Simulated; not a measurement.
Level of theory: DFT PBE, scalar-relativistic, plane waves, PAW. All cells share a 420 eV cutoff and Γ-centred k meshes spaced at most about 0.3 Å⁻¹ (about 0.25 or finer for metals, 2π included). Spin is collinear in cells that carry moments; the others ran without spin or lost their moments.

These are static total energies at zero pressure.

Problem. Order these relaxed structures of TiSn2Te4 by energy, lowest first, with the energy over the lowest of them.
A.
(parallel moments up to 0.3 μB)
```cif
data_structure
_symmetry_space_group_name_H-M 'R-3m:H'
_symmetry_Int_Tables_number 166
_cell_length_a 4.0890
_cell_length_b 4.0890
_cell_length_c 47.2351
_cell_angle_alpha 90.000
_cell_angle_beta 90.000
_cell_angle_gamma 120.000
_cell_volume 683.95
loop_
_atom_site_label
_atom_site_type_symbol
_atom_site_symmetry_multiplicity
_atom_site_Wyckoff_symbol
_atom_site_fract_x
_atom_site_fract_y
_atom_site_fract_z
_atom_site_occupancy
Ti1 Ti 3 a 0.00000 0.00000 0.00000 1
Sn1 Sn 6 c 0.33333 0.66667 0.09113 1
Te1 Te 6 c 0.00000 0.00000 0.12746 1
Te2 Te 6 c 0.00000 0.00000 0.29957 1
```

B.
(no moments)
```cif
data_structure
_symmetry_space_group_name_H-M 'Cmmm'
_symmetry_Int_Tables_number 65
_cell_length_a 9.2044
_cell_length_b 12.3399
_cell_length_c 4.1967
_cell_angle_alpha 90.000
_cell_angle_beta 90.000
_cell_angle_gamma 90.000
_cell_volume 476.67
loop_
_atom_site_label
_atom_site_type_symbol
_atom_site_symmetry_multiplicity
_atom_site_Wyckoff_symbol
_atom_site_fract_x
_atom_site_fract_y
_atom_site_fract_z
_atom_site_occupancy
Ti1 Ti 2 a 0.00000 0.00000 0.00000 1
Sn1 Sn 4 f 0.25000 0.75000 0.50000 1
Te1 Te 4 i 0.50000 0.27036 0.00000 1
Te2 Te 4 h 0.21157 0.00000 0.50000 1
```

C.
(no moments)
```cif
data_structure
_symmetry_space_group_name_H-M 'Pbam'
_symmetry_Int_Tables_number 55
_cell_length_a 8.1195
_cell_length_b 13.9096
_cell_length_c 4.1212
_cell_angle_alpha 90.000
_cell_angle_beta 90.000
_cell_angle_gamma 90.000
_cell_volume 465.44
loop_
_atom_site_label
_atom_site_type_symbol
_atom_site_symmetry_multiplicity
_atom_site_Wyckoff_symbol
_atom_site_fract_x
_atom_site_fract_y
_atom_site_fract_z
_atom_site_occupancy
Ti1 Ti 2 a 0.50000 0.50000 0.00000 1
Sn1 Sn 4 h 0.84738 0.65209 0.50000 1
Te1 Te 4 g 0.59697 0.69468 0.00000 1
Te2 Te 4 h 0.72613 0.45074 0.50000 1
```

Solution. B (0 meV/atom), A (11 meV/atom), C (23 meV/atom). Forms: B Cmmm; A R-3m; C Pbam. Counting Te atoms around Sn and Ti (those within 1.25 times the shortest such distance or 1.15 times the sum of covalent radii, 1.27 where that leaves under three; a plus sign parts nearer from farther groups): B has Ti 6, Sn 6; A has Ti 6, Sn 3+3; C has Ti 6, Sn 3+2. All come from invented guesses.

For metals, differences of a few meV/atom aren't resolved. No dispersion correction is applied, so the spacing and binding between layers, chains or molecules are poorly described (R-3m, Pbam), and this can change margins and order among such cells. These runs have no spin–orbit coupling, which can matter for Te. Another magnetic order may lie lower. Cells relaxed within their symmetry can be saddle points. Some structure types and database cells were kept out of the candidates from the start, so a known form may be missing.
